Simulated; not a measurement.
## Notes on CuO

```
Cu O
1.0
     4.26101    2.13050    2.13050
     2.13050    4.26101    2.13050
     2.13050    2.13050    4.26101
Cu O
2 2
Direct
  0.00000 0.00000 0.00000
  0.50000 0.50000 0.50000
  0.25000 0.25000 0.25000
  0.75000 0.75000 0.75000
```

Single point with PBEsol, with U_eff = 3.6 eV on Cu d (all-electron-ortho-atomic projectors), collinear spin. Cutoff 420 eV, PAW datasets, 7×7×7 Γ-centred k mesh, gaussian filling (width 0.0268 eV).

No atom carries over 0.3 μB, and the net moment is 0.90 μB a cell; the state need not be the lowest.

Q: Describe some of the short contacts.

A: Cu–O at 2.13 Å: least valence density 0.43 e/Å³ and ELF 0.15 there. These are pseudo-fields; inside the PAW spheres they differ from the all-electron ones.

Q: Give the Bader charges.

A: Bader charges in e: Cu +0.99, O -0.99. In the mean Cu gives up most and O takes most.

Q: What does the stress say?

A: The pressure is -8.8 GPa (compression positive), so with the atoms held at these fractions the cell would first shrink.

Q: Is there a gap?

A: It is a metal, with about 3.4 states/eV a cell as the mean within 0.25 eV of the Fermi level, mostly O p (50 %) and Cu d (47 %).

Origin: a known structure type with other elements, at an estimated volume, so it need not be a known compound. Caveats: the k mesh is coarse if the cell is a metal.

The run behind this (4 atoms in its input) needed 2.5 min on one thread (processor not recorded). The program was a development build.
